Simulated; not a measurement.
# CuO (P4/nmm): a series of runs, part 2 of 2

The steps go on from the part before.

## 3. Band structure, r2SCAN+U

Input file input.yaml:

```yaml
crystal:
  lattice:
    - [3.1754955, 0.0, 0.0]
    - [0.0, 3.1754955, 0.0]
    - [0.0, 0.0, 4.64953187]
  atoms:
    - { symbol: Cu, position: [0.0, 0.0, 0.0] }
    - { symbol: Cu, position: [0.5, 0.5, 0.0] }
    - { symbol: O, position: [0.5, 0.0, 0.267] }
    - { symbol: O, position: [0.0, 0.5, 0.733] }
hamiltonian:
  xc: r2scan
  pseudopotentials: { kind: paw }
  hubbard: { sites: [{ species: Cu, l: d, u_eff: 5.3 }] }
kpoints:
  mp_grid: { grid: [8, 8, 6] }
  band_path:
    path:
      - [[0.0, 0.0, 0.0], [0.0, 0.5, 0.0], [0.5, 0.5, 0.0], [0.0, 0.0, 0.0], [0.0, 0.0, 0.5], [0.0, 0.5, 0.5], [0.5, 0.5, 0.5], [0.0, 0.0, 0.5]]
      - [[0.0, 0.5, 0.0], [0.0, 0.5, 0.5]]
      - [[0.5, 0.5, 0.0], [0.5, 0.5, 0.5]]
    npoints: 14
scf:
  occupations: { method: fermi_dirac, width: 0.05 }
  n_extra_bands: 10
output:
  forces: true
  stress: true
  eigenvalues: true
  fatbands: false
```

Potentials or basis: built-in PAW.

On the command line:

```bash
> dft run input.yaml --threads 2 --pin off --max-ram 5632MiB --backend cpu --events-out ev --progress --plain --runs-dir out
```

Output:

```text
Warning: RAYON_NUM_THREADS=2 ignored (pool sized by the plan → 2); use --threads N
Cu: projections on atomic orbitals take those of the free atom [Ne] 3s2 3p6 3d10 4s1, of charge +0.00 (hamiltonian.pseudopotentials.projection_atoms); the dataset's partial waves leave at most 2.0e-6 of an orbital's norm unspanned inside its sphere
O: projections on atomic orbitals take those of the free atom [He] 2s2 2p4, of charge +0.00 (hamiltonian.pseudopotentials.projection_atoms); the dataset's partial waves leave at most 1.9e-8 of an orbital's norm unspanned inside its sphere
scf.n_extra_bands = 10 over 25 filled bands (N_el = 50.0): the run solves 35 bands
Engine: dft, aarch64-unknown-linux-gnu
Pseudopotentials: kind: paw
Pseudopotential: Cu, paw, valence charge 19, recommended cutoff 500 eV (meta_gga), Cu.paw
Pseudopotential: O, paw, valence charge 6, recommended cutoff 500 eV (meta_gga), O.paw
Functional definition: r2SCAN
  parameter k0 = 0.174
  parameter k1 = 0.065
  parameter a1 = 4.9479
  exchange = r2scan_x(k0 = k0, k1 = k1, a1 = a1)
  correlation = r2scan_c
Crystal: 4 atoms, lattice volume = 46.885 Å³
Basis set: ecut = 500 eV, 1197 PW (Γ), exchange–correlation on 96×96×144 points (64 copies of the dense FFT grid, shifted against one another)
Bands: 35, of which v1, the nominal top of the filled ones, is band 25 counted from 1 (24 counted from 0)
Symmetry: 16 space group operations
Space group: P4/nmm (ITA 129), of the structure as read, at distance tolerance 3.6e-5 Å
k-points: 60 of 384
Non-local potential: Cu, projectors of the file, l = 0: 3, l = 1: 2, l = 2: 3, l = 3: 1
Non-local potential: O, projectors of the file, l = 0: 2, l = 1: 2, l = 2: 1
PAW form: soft (Blöchl's): semilocal exchange-correlation on the pseudo side does not see the compensation charge
PAW frozen core: Cu, regenerated for the run's functional (the file was generated under x = pbe(κ = 0.804, μ = 0.2195149727645171), c = pbe(β = 0.06672455060314922))
PAW frozen core: O, regenerated for the run's functional (the file was generated under x = pbe(κ = 0.804, μ = 0.2195149727645171), c = pbe(β = 0.06672455060314922))
PAW one-centre angular grid: Cu, 590 points (default); XC on 160 Gauss nodes
PAW one-centre angular grid: O, 302 points (default); XC on 160 Gauss nodes
Initial density: superposition of atomic densities (chi_scale 0.1, normalization cell, long waves of neutral atoms under a Hubbard term (reshape's long-wave potential 0.24 eV rms, cloud 1.98 Å wide))
Initial wavefunctions: pseudopotential atomic-orbital guess
Functional: x = r2scan, c = r2scan; τ floored in thin density (d = 2e-4 eV/Å³)
SCF iter   1: F=—  HF=-14392.644271 eV  |F-HF|=—  |Δ(HF+E_count)|=         —  Δρ=1.35e-1  dr2=8.41e0  dr2_τ=9.91e-2  ethr=3.10e-3  ⟨swp⟩=5.7  Hψ=8299  notcnv=0  defer=18
preconditioner: auto → LDOS  [metal: Δε(μ)=0.007 eV  Ē_g=18.057 eV  σ=0.050 eV  W_gap=0.03  n_scr=16 (ndim 8)  ℏωp=31.6 eV  f_vac=0.192  D(μ)=3.67/eV (n_scr^D=36)  β→1.0]
SCF iter   2: F=—  HF=-14395.894606 eV  |F-HF|=—  |Δ(HF+E_count)|=    3.25e0  Δρ=2.87e-1  dr2=2.18e1  dr2_τ=5.45e-1  ethr=3.10e-3  ⟨swp⟩=3.2  Hψ=5526  notcnv=0  defer=140  recentre
SCF iter   3: F=—  HF=-14391.449586 eV  |F-HF|=—  |Δ(HF+E_count)|=    4.45e0  Δρ=6.62e-2  dr2=2.04e0  dr2_τ=8.74e-2  ethr=3.10e-3  ⟨swp⟩=3.0  Hψ=5578  notcnv=0  defer=149
SCF iter   4: F=—  HF=-14391.173176 eV  |F-HF|=—  |Δ(HF+E_count)|=   2.76e-1  Δρ=3.63e-2  dr2=2.66e-1  dr2_τ=5.17e-2  ethr=3.10e-3  ⟨swp⟩=2.0  Hψ=2992  notcnv=0  defer=143
SCF iter   5: F=—  HF=-14391.235539 eV  |F-HF|=—  |Δ(HF+E_count)|=   6.24e-2  Δρ=1.89e-2  dr2=6.69e-2  dr2_τ=1.14e-2  ethr=5.32e-4  ⟨swp⟩=2.0  Hψ=3397  notcnv=0  defer=143
SCF iter   6: F=—  HF=-14391.246455 eV  |F-HF|=—  |Δ(HF+E_count)|=   1.09e-2  Δρ=1.04e-2  dr2=1.97e-2  dr2_τ=4.24e-3  ethr=1.34e-4  ⟨swp⟩=2.0  Hψ=2473  notcnv=0  defer=141
SCF iter   7: F=—  HF=-14391.251771 eV  |F-HF|=—  |Δ(HF+E_count)|=   5.32e-3  Δρ=5.85e-3  dr2=9.47e-3  dr2_τ=5.59e-4  ethr=3.93e-5  ⟨swp⟩=2.1  Hψ=3164  notcnv=0  defer=141
SCF iter   8: F=—  HF=-14391.251220 eV  |F-HF|=—  |Δ(HF+E_count)|=   5.51e-4  Δρ=2.57e-3  dr2=1.54e-3  dr2_τ=1.47e-4  ethr=1.89e-5  ⟨swp⟩=1.1  Hψ=2186  notcnv=0  defer=141
SCF iter   9: F=—  HF=-14391.251110 eV  |F-HF|=—  |Δ(HF+E_count)|=   1.10e-4  Δρ=1.61e-3  dr2=6.67e-4  dr2_τ=4.59e-5  ethr=3.08e-6  ⟨swp⟩=1.0  Hψ=2018  notcnv=0  defer=141
SCF iter  10: F=—  HF=-14391.251001 eV  |F-HF|=—  |Δ(HF+E_count)|=   1.09e-4  Δρ=1.02e-3  dr2=3.53e-4  dr2_τ=1.11e-5  ethr=1.33e-6  ⟨swp⟩=1.6  Hψ=2345  notcnv=0  defer=141
SCF iter  11: F=—  HF=-14391.250931 eV  |F-HF|=—  |Δ(HF+E_count)|=   6.99e-5  Δρ=4.69e-4  dr2=4.97e-5  dr2_τ=3.81e-6  ethr=7.05e-7  ⟨swp⟩=2.1  Hψ=2301  notcnv=0  defer=141
SCF iter  12: F=—  HF=-14391.250915 eV  |F-HF|=—  |Δ(HF+E_count)|=   1.62e-5  Δρ=2.47e-4  dr2=7.34e-6  dr2_τ=1.98e-6  ethr=9.94e-8  ⟨swp⟩=2.3  Hψ=2830  notcnv=0  defer=141
SCF iter  13: F=—  HF=-14391.250920 eV  |F-HF|=—  |Δ(HF+E_count)|=   4.59e-6  Δρ=1.03e-4  dr2=2.12e-6  dr2_τ=4.80e-7  ethr=1.47e-8  ⟨swp⟩=2.0  Hψ=2986  notcnv=0  defer=141
SCF iter  14: F=—  HF=-14391.250920 eV  |F-HF|=—  |Δ(HF+E_count)|=   6.42e-7  Δρ=4.36e-5  dr2=1.70e-7  dr2_τ=1.32e-7  ethr=4.24e-9  ⟨swp⟩=2.0  Hψ=2881  notcnv=0  defer=141
SCF iter  15: F=-14391.250921 eV  HF=-14391.250921 eV  |F-HF|=3.27e-8  |Δ(HF+E_count)|=   2.89e-7  Δρ=1.88e-5  dr2=3.82e-8  dr2_τ=1.80e-8  ethr=2.00e-10  ⟨swp⟩=10.1  Hψ=9200  notcnv=0
SCF 1 converged in 15 iterations: F = -14391.250921 eV  dr2 = 3.82e-8
NSCF: frozen V_eff on 129 k-points
SCF converged after 15 iterations
Free energy (F): -14391.250921 eV
Harris-Foulkes:  -14391.250921 eV  (|F-HF|=3.27e-8)
Internal energy: -14391.209176 eV  (E = F + TS)
E sigma→0 (E₀):  -14391.230048 eV
Entropy (-TS):   -0.041745 eV (-10.436 meV/atom)
Fermi energy:    7.645056 eV
--- Per-component energies (eV) ---
  E_band       = -1099.655222
  E_kinetic    = 944.703853
  E_local      = -12622.035783  (includes V_loc(G=0)·N_el)
  E_nonlocal   = 907.959621
  E_hartree    = 5609.323655
  E_xc         = -310.024451
  E_vxc        = -454.256087  (∫ρ·V_xc dr)
  E_hubbard    = 1.806239  (on-site DFT+U / exact-exchange correction)
  E_vhub       = -47.479610  (the Hubbard potential's part of the band-sum identity)
  E_paw        = -3687.935899  (= ΣΔE_a)
  E_vpaw       = -1078.329506  (= ΣTr[D̂ρ^β])
  E_aug_tail   = 0.002203  (compensation charges beyond the density's cutoff)
  E_vtau       = 31.131417  (kinetic-family band-sum trace: ∫τ·v_τ [+ j·A + Jᵃ·Aᵃ] dr)
  E_ewald      = -5234.342517
  E_core_change = -0.666098  (= ΣΔE_core)
  E_smearing   = -0.041745  (= −TS)
  E_closure    = -0.000000  (closes the sum)
  Σ components = -14391.250921   (vs F -14391.250921, Δ=0.00e0)
--- Forces (eV/Å), atoms counted from 1 ---
  atom   1  Cu     0.00000000     0.00000000    -0.00000000
  atom   2  Cu    -0.00000000     0.00000000     0.00000000
  atom   3  O      0.00000000     0.00000000    -0.81137656
  atom   4  O     -0.00000000     0.00000000     0.81137656
  max |Σ_I F_I| component: 1.11e-16 eV/Å
--- Stress (GPa, compression-positive) ---
       24.004814       0.000000      -0.000000
        0.000000      24.004814      -0.000000
       -0.000000      -0.000000     -10.302243
  P = ⅓ Tr σ = 12.5691 GPa (125.691 kbar)
--- Band table (eV; the first three rows and the last of 60) ---
  k-point 0: bands = ["-107.0227", "-106.9670", "-62.9823", "-62.9823", "-62.8503", "-62.8020", "-62.7662", "-62.7662", "-11.4077", "-10.7739", "0.8379", "1.3183", "1.9337", "2.1616", "2.1616", "3.9271", "3.9271", "4.6982", "5.2894", "5.5552", "6.0672", "6.3244", "6.3244", "7.5065", "8.2183", "8.2183", "9.8423", "15.4451", "20.2941", "20.2941", "21.1736", "21.3324", "24.3123", "29.7346", "29.7346"]
  k-point 1: bands = ["-107.0228", "-106.9670", "-62.9823", "-62.9823", "-62.8503", "-62.8020", "-62.7662", "-62.7662", "-11.3685", "-10.8149", "0.8498", "1.2941", "1.9339", "2.1383", "2.1383", "3.9519", "3.9519", "4.7041", "5.2894", "5.5662", "6.0672", "6.3660", "6.3660", "7.3167", "8.1723", "8.1723", "10.2400", "15.2573", "20.2878", "20.2878", "21.3835", "21.4312", "23.9352", "28.1486", "29.0295"]
  k-point 2: bands = ["-107.0230", "-106.9669", "-62.9823", "-62.9823", "-62.8503", "-62.8020", "-62.7662", "-62.7662", "-11.2651", "-10.9211", "0.8921", "1.2312", "1.9341", "2.0938", "2.0938", "3.9985", "3.9985", "4.7161", "5.2894", "5.5710", "6.0672", "6.4578", "6.4578", "7.0495", "8.0723", "8.0723", "11.0116", "14.7939", "20.2762", "20.2762", "21.7252", "22.1110", "23.1695", "25.6047", "28.4015"]
  k-point 59: bands = ["-107.0020", "-107.0020", "-63.0109", "-63.0109", "-62.8254", "-62.8254", "-62.7457", "-62.7457", "-10.7327", "-10.7327", "1.4948", "1.4948", "3.2732", "3.2732", "3.4656", "3.4656", "3.4743", "3.4743", "5.0548", "5.0548", "5.2214", "5.2214", "5.3798", "5.3798", "6.9067", "6.9067", "15.5412", "15.5412", "18.4749", "18.4749", "22.3726", "22.3726", "22.8164", "22.8164", "27.3173"]
Occupation matrices written to <dir>
```

Run time: 13 s. Hardware: 2 threads of Arm Neoverse V2, shared host; peak memory 0.52 GiB.

Results:

```
Free energy            : -14391.2509 eV
Pressure               : 12.6 GPa
Largest force          : 0.811 eV/Å
Band gap on the k mesh : none (metal or under the smearing width)
```

Forces in eV/Å, atoms in the order of the input:
```
Cu   0.000  0.000  0.000
Cu   0.000  0.000  0.000
O    0.000  0.000 -0.811
O    0.000  0.000  0.811
```

Stress tensor (GPa, compression positive):
```
 24.00   0.00   0.00
  0.00  24.00   0.00
  0.00   0.00 -10.30
```

Levels at the corners of the path, in eV from the Fermi level:
```tsv
point	band 20	band 21	band 22	band 23	band 24	band 25	band 26	band 27	band 28	band 29
Γ	-2.09	-1.58	-1.32	-1.32	-0.14	0.57	0.57	2.20	7.80	12.65
X	-3.47	-3.00	-3.00	-0.36	-0.36	0.02	0.02	6.52	6.52	12.09
M	-2.42	-2.19	-2.19	-1.83	-1.83	-0.92	-0.92	6.92	6.92	10.85
Γ	-2.09	-1.58	-1.32	-1.32	-0.14	0.57	0.57	2.20	7.80	12.65
Z	-2.08	-1.58	-1.14	-1.14	-0.69	0.37	0.37	3.79	6.85	12.63
R	-3.48	-3.17	-3.17	0.06	0.06	0.09	0.09	6.40	6.40	11.02
A	-2.59	-2.42	-2.42	-2.27	-2.27	-0.74	-0.74	7.90	7.90	10.83
Z	-2.08	-1.58	-1.14	-1.14	-0.69	0.37	0.37	3.79	6.85	12.63
X	-3.47	-3.00	-3.00	-0.36	-0.36	0.02	0.02	6.52	6.52	12.09
R	-3.48	-3.17	-3.17	0.06	0.06	0.09	0.09	6.40	6.40	11.02
M	-2.42	-2.19	-2.19	-1.83	-1.83	-0.92	-0.92	6.92	6.92	10.85
A	-2.59	-2.42	-2.42	-2.27	-2.27	-0.74	-0.74	7.90	7.90	10.83
```

Eigenvalues of the final occupation matrices:
| site | spin | trace | eigenvalues |
| --- | --- | --- | --- |
| site 1 | 1 | 4.82 | 0.93 0.93 0.98 0.98 0.99 |
| site 2 | 1 | 4.82 | 0.93 0.93 0.98 0.98 0.99 |

Caveat: the run has no spin polarisation; U without spin polarisation on a metal has little footing; the PAW data sets come from PBE, with cores solved anew for the run's functional, which leaves a small shift of forces and pressure.
